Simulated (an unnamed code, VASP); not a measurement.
Cu: VASP beside the unnamed code

The input INCAR:

```
ALGO = Normal ; EDIFF = 1E-6
EDIFFG = -0.005 ; ENCUT = 600
GGA = PS ; IBRION = 2
ISIF = 3 ; ISMEAR = -1
LASPH = T ; LCHARG = F
LREAL = F ; LWAVE = F
NELM = 80 ; NSW = 60
PREC = Accurate ; SIGMA = 0.1
```

KPOINTS

```
k-points
0
Gamma
  14 14 14
```

File POSCAR:

```
Cu
1.0
    0.0000000000      2.4177218275      2.4177218275
    2.4177218275      0.0000000000      2.4177218275
    2.4177218275      2.4177218275      0.0000000000
Cu
2
Direct
   -0.1250000000     -0.1250000000     -0.1250000000
    0.1250000000      0.1250000000      0.1250000000
```

Input for the unnamed code:

```yaml
crystal:
  lattice:
    - [0.0, 2.4177218275, 2.4177218275]
    - [2.4177218275, 0.0, 2.4177218275]
    - [2.4177218275, 2.4177218275, 0.0]
  atoms:
    - { symbol: Cu, position: [-0.125, -0.125, -0.125] }
    - { symbol: Cu, position: [0.125, 0.125, 0.125] }
kpoints:
  mp_grid: { grid: [14, 14, 14] }
scf:
  occupations: { method: fermi_dirac, width: 0.1 }
hamiltonian:
  xc: pbesol
  pseudopotentials: { kind: paw }
output:
  forces: true
  stress: true
  write_density: true
  write_potential: true
  elf: true
  volumetric_format: npy
relax:
  f_tol: 0.005
  max_steps: 40
  cell: {}
basis:
  xc_grid: 4
```

This isn't the form of Cu at room conditions, which is fcc.

Alike in both runs: task relaxation of cell and atoms; functional PBEsol; k mesh 14 × 14 × 14; occupations fermi-dirac, width 0.1 eV; no spin polarisation.

|  | VASP | unnamed code |
| --- | --- | --- |
| version | VASP 6.6.1 | unnamed code |
| potentials or method | VASP PAW PBE potentials, release 64 (Cu) | PAW with the unnamed code's default frozen-core files, scalar-relativistic |
| plane-wave cutoff (eV) | 600 | 420 |
| valence electrons in the cell | 22 | 38 |

The unnamed code gave:

* gap on the k mesh at the Fermi level, each at its own relaxed structure (eV): none
* relaxed volume (Å³/atom): 17.90
* relaxed cell length with the largest relative difference (Å): 3.699
* energy change over the relaxation (meV/atom): -268

**Question.** Which values does VASP return?

**Answer.** gap on the k mesh at the Fermi level, each at its own relaxed structure (eV): none; relaxed volume (Å³/atom): 17.98; relaxed cell length with the largest relative difference (Å): 3.705; energy change over the relaxation (meV/atom): -278.

A gap of «none» marks a metal or a gap that the smearing closes. The two sets of potentials don't hold the same shells in valence.

Caveats: the volume moved by over 15 % (VASP); the PAW data sets were made with another functional, which shifts forces and pressure a little (VASP).

Cost of the runs:

|  | VASP | unnamed code |
| --- | --- | --- |
| wall time | not given | 41 s |
| run on | 1 core | 1 thread |
| processor | AMD EPYC 9R45 (Zen 5) | Arm Neoverse V1 |
| launch command | `mpirun -np 1 vasp_std > vasp.out` | `dft run input.yaml --threads 1 --pin off --max-ram 2048MiB --backend cpu --events-out ev --progress --plain --runs-dir out` |

Each run was timed once on a host shared with other jobs, which can slow it. The unnamed code's time covers its whole relaxation, of 9 steps. The unnamed code was a development build.
